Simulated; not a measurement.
Input

```yaml
crystal:
  lattice:
    - [4.9976669128, 0.0, 0.0]
    - [0.0, 4.9976669128, 0.0]
    - [0.0, 0.0, 4.9976669128]
  atoms:
    - { symbol: Pt, position: [0.0, 0.0, 0.0] }
    - { symbol: Pt, position: [0.5, 0.5, 0.5] }
    - { symbol: Pt, position: [0.25, 1.0, 0.5] }
    - { symbol: Pt, position: [0.75, 1.0, 0.5] }
    - { symbol: Pt, position: [0.5, 0.25, 0.0] }
    - { symbol: Pt, position: [0.5, 0.75, 0.0] }
    - { symbol: Pt, position: [1.0, 0.5, 0.25] }
    - { symbol: Pt, position: [0.0, 0.5, 0.75] }
hamiltonian:
  xc: pbesol
  pseudopotentials:
    kind: paw
    paw:
      Pt: "pseudopotentials/Pt.paw"
basis:
  ecutwfc: 420
  fft_grid_basis: typed
kpoints:
  mp_grid: { grid: [7, 7, 7], shift: [0, 0, 0] }
magnetization:
  spin_polarized: false
scf:
  occupations: { method: fermi_dirac, width: 0.1 }
output:
  write_density: true
  write_potential: true
  elf: true
  volumetric_format: npy
```

and its output:

```
Warning: the record states the generating functional pbe (its physics header spells it `PBE`), which answers neither for hamiltonian.xc's functional nor for the pbesol family's — results may be inconsistent (PPs are generated against a specific XC)
Engine: dft, aarch64-unknown-linux-gnu
Pseudopotentials: kind: paw
Pseudopotential: Pt, paw, valence charge 18, recommended cutoff 420 eV (normal) 
Functional definition: PBEsol
  exchange = pbesol_x
  correlation = pbesol_c
Crystal: 8 atoms, lattice volume = 124.825 Å³
Basis set: ecut = 420 eV, 2469 PW (Γ)
Bands: 87, of which v1, the nominal top of the filled ones, is band 72 counted from 1 (71 counted from 0)
Symmetry: 48 space group operations
Space group: Pm-3n (ITA 223), of the structure as read, at distance tolerance 5.0e-5 Å
k-points: 20 of 343
Non-local potential: Pt, projectors of the file, l = 0: 3, l = 1: 2, l = 2: 2, l = 3: 1
PAW form: soft (Blöchl's): semilocal exchange-correlation on the pseudo side does not see the compensation charge
PAW frozen core: Pt, regenerated for the run's functional, and the local potential with it (the file was generated under x = pbe(κ = 0.804, μ = 0.2195149727645171), c = pbe(β = 0.06672455060314922))
PAW one-centre angular grid: Pt, 590 points (default); XC on 64 Gauss nodes
Initial density: superposition of atomic densities (neutral atoms: chi_scale 0, normalization atom), corrected by the library's trained network
Initial wavefunctions: pseudopotential atomic-orbital guess
Functional: x = pbesol(κ = 0.804, μ = 0.12345679012345678), c = pbesol(β = 0.046)
SCF iter   1: F=—  HF=-99068.470651 eV  |F-HF|=—  |Δ(HF+E_count)|=         —  Δρ=1.04e-2  dr2=7.43e-2  ethr=1.77e-3  ⟨swp⟩=5.1  Hψ=5782  notcnv=0  defer=63
SCF iter   2: F=—  HF=-99068.466862 eV  |F-HF|=—  |Δ(HF+E_count)|=   3.79e-3  Δρ=5.36e-3  dr2=1.93e-2  ethr=5.16e-5  ⟨swp⟩=1.9  Hψ=2205  notcnv=0  defer=65
SCF iter   3: F=—  HF=-99068.463743 eV  |F-HF|=—  |Δ(HF+E_count)|=   3.12e-3  Δρ=4.86e-4  dr2=1.96e-4  ethr=1.34e-5  ⟨swp⟩=2.5  Hψ=2458  notcnv=0  defer=65
SCF iter   4: F=—  HF=-99068.463717 eV  |F-HF|=—  |Δ(HF+E_count)|=   2.63e-5  Δρ=1.03e-4  dr2=1.73e-5  ethr=1.36e-7  ⟨swp⟩=2.1  Hψ=2995  notcnv=0  defer=65
SCF iter   5: F=—  HF=-99068.463717 eV  |F-HF|=—  |Δ(HF+E_count)|=   5.79e-7  Δρ=2.54e-5  dr2=6.44e-7  ethr=1.20e-8  ⟨swp⟩=1.0  Hψ=1649  notcnv=0  defer=65
SCF iter   6: F=-99068.463717 eV  HF=-99068.463717 eV  |F-HF|=7.06e-9  |Δ(HF+E_count)|=   6.82e-8  Δρ=4.95e-6  dr2=2.39e-8  ethr=6.94e-11  ⟨swp⟩=7.0  Hψ=4545  notcnv=0
SCF 1 converged in 6 iterations: F = -99068.463717 eV  dr2 = 2.39e-8
SCF converged after 6 iterations
Free energy (F): -99068.463717 eV
Harris-Foulkes:  -99068.463717 eV  (|F-HF|=7.06e-9)
Internal energy: -99068.042063 eV  (E = F + TS)
E sigma→0 (E₀):  -99068.252890 eV
Entropy (-TS):   -0.421654 eV (-52.707 meV/atom)
Fermi energy:    22.164749 eV
--- Per-component energies (eV) ---
  E_band       = -1172.449421
  E_kinetic    = 5104.550010
  E_local      = -12178.798659  (includes V_loc(G=0)·N_el)
  E_nonlocal   = 1628.549294
  E_hartree    = 4509.868695
  E_xc         = -2080.555001
  E_vxc        = -2416.364151  (∫ρ·V_xc dr)
  E_paw        = -74532.471130  (= ΣΔE_a)
  E_vpaw       = -2330.111449  (= ΣTr[D̂ρ^β])
  E_aug_tail   = 0.001610  (compensation charges beyond the density's cutoff)
  E_ewald      = -21521.482732
  E_core_change = 2.295849  (= ΣΔE_core)
  E_smearing   = -0.421654  (= −TS)
  E_closure    = 0.000000  (closes the sum)
  Σ components = -99068.463717   (vs F -99068.463717, Δ=0.00e0)
--- Band table (eV; the first three rows and the last of 20) ---
  k-point 0: bands = ["-76.2467", "-76.2447", "-76.0961", "-76.0908", "-76.0908", "-76.0451", "-76.0451", "-76.0451", "-30.8352", "-30.8352", "-30.7924", "-30.5087", "-30.5087", "-30.5087", "-30.4680", "-30.4680", "-30.4680", "-30.1866", "-30.1866", "-30.1866", "-30.1580", "-30.1580", "-30.1580", "-30.1338", "-30.1338", "-30.1338", "-30.1288", "-30.1288", "-30.1288", "-30.0756", "-30.0756", "-30.0756", "12.2414", "14.9061", "14.9061", "16.1001", "16.3111", "16.4490", "16.4490", "16.4490", "17.2729", "17.2729", "17.2729", "17.5164", "17.5164", "17.5164", "17.9337", "17.9383", "17.9383", "18.1114", "18.1114", "18.9596", "18.9596", "18.9596", "19.0075", "19.0075", "19.0075", "20.3323", "20.3323", "20.3323", "20.4827", "20.4827", "20.4827", "20.7424", "20.7424", "21.3051", "21.3051", "21.9651", "21.9651", "21.9651", "22.3719", "22.3719", "22.3719", "24.5283", "24.5283", "24.5283", "25.4612", "25.4612", "25.7158", "28.5707", "29.7242", "29.7242", "30.5936", "30.5936", "30.5936", "30.9900", "30.9900"]
  k-point 1: bands = ["-76.2466", "-76.2448", "-76.0954", "-76.0910", "-76.0890", "-76.0475", "-76.0451", "-76.0451", "-30.8366", "-30.8210", "-30.7755", "-30.5078", "-30.5078", "-30.4953", "-30.4706", "-30.4706", "-30.4580", "-30.1925", "-30.1919", "-30.1919", "-30.1566", "-30.1530", "-30.1530", "-30.1509", "-30.1332", "-30.1332", "-30.1303", "-30.1266", "-30.1266", "-30.1088", "-30.0764", "-30.0764", "12.4085", "14.8642", "15.0711", "15.7964", "16.3548", "16.4671", "16.4671", "16.7851", "17.1392", "17.1685", "17.1685", "17.2885", "17.6066", "17.6066", "17.8373", "17.8441", "18.1320", "18.1563", "18.2555", "18.6163", "18.6163", "18.9429", "19.1669", "19.3556", "19.3556", "19.9771", "20.2881", "20.2881", "20.3233", "20.6355", "20.6355", "20.7281", "21.2020", "21.2344", "21.3073", "22.0048", "22.0048", "22.0459", "22.2039", "22.2039", "22.3790", "23.1959", "24.6277", "24.6277", "25.3649", "25.5551", "27.1413", "28.1920", "28.2044", "29.1627", "29.9715", "29.9715", "30.7778", "30.7778", "32.0265"]
  k-point 2: bands = ["-76.2461", "-76.2449", "-76.0944", "-76.0917", "-76.0831", "-76.0541", "-76.0451", "-76.0451", "-30.8385", "-30.8218", "-30.6855", "-30.5060", "-30.5060", "-30.4759", "-30.4759", "-30.4606", "-30.4353", "-30.2295", "-30.2073", "-30.2014", "-30.2014", "-30.1668", "-30.1525", "-30.1434", "-30.1434", "-30.1343", "-30.1319", "-30.1319", "-30.1225", "-30.1225", "-30.0782", "-30.0782", "12.8841", "14.7329", "15.3884", "15.4526", "16.4356", "16.4931", "16.4931", "16.8039", "16.8635", "17.0073", "17.0073", "17.3347", "17.6760", "17.7065", "17.7065", "17.9837", "18.1882", "18.2970", "18.5865", "18.5865", "18.6147", "18.8350", "19.4018", "19.4018", "19.4774", "19.5240", "20.1218", "20.1218", "20.2955", "20.7393", "20.9812", "20.9812", "21.0074", "21.0502", "21.6870", "21.8264", "21.8635", "21.8635", "22.1881", "22.2936", "22.2936", "22.3858", "24.7495", "24.7495", "25.0647", "25.3767", "26.9525", "27.1860", "28.7687", "28.7687", "29.2602", "29.5190", "31.0301", "31.0301", "32.3781"]
  k-point 19: bands = ["-76.2448", "-76.2448", "-76.0752", "-76.0743", "-76.0743", "-76.0641", "-76.0641", "-76.0634", "-30.5879", "-30.5879", "-30.5879", "-30.4898", "-30.4898", "-30.4832", "-30.4001", "-30.4001", "-30.3959", "-30.3464", "-30.3354", "-30.3354", "-30.2374", "-30.2351", "-30.1756", "-30.1756", "-30.1680", "-30.1564", "-30.1564", "-30.1515", "-30.1493", "-30.1493", "-30.1452", "-30.1452", "15.6929", "15.9118", "15.9118", "16.1448", "16.1821", "16.1821", "16.3111", "16.3578", "17.0810", "17.0810", "17.1387", "17.1387", "17.7450", "17.7450", "17.7834", "17.9149", "17.9149", "18.0892", "18.1129", "18.2542", "18.2542", "18.7825", "18.9615", "18.9615", "19.8159", "19.8159", "20.2426", "20.3068", "20.6290", "20.6290", "21.0659", "21.1464", "21.1464", "21.2894", "21.2894", "21.4042", "21.8436", "21.8436", "21.8632", "21.8735", "21.8735", "22.2300", "22.2300", "22.7768", "23.2845", "23.2845", "23.3313", "23.9656", "31.6558", "32.1069", "32.1069", "32.6147", "33.3778", "33.8776", "33.8776"]
```

Command:

```sh
dft run input.yaml --threads 4 --pin off --max-ram 8192MiB --backend cpu --events-out ev --progress --plain --runs-dir out
```

On 4 threads of Arm Neoverse V1 (shared host) this took about 3.7 s of wall time and 14 s of CPU time, with 0.57 GiB at the peak.
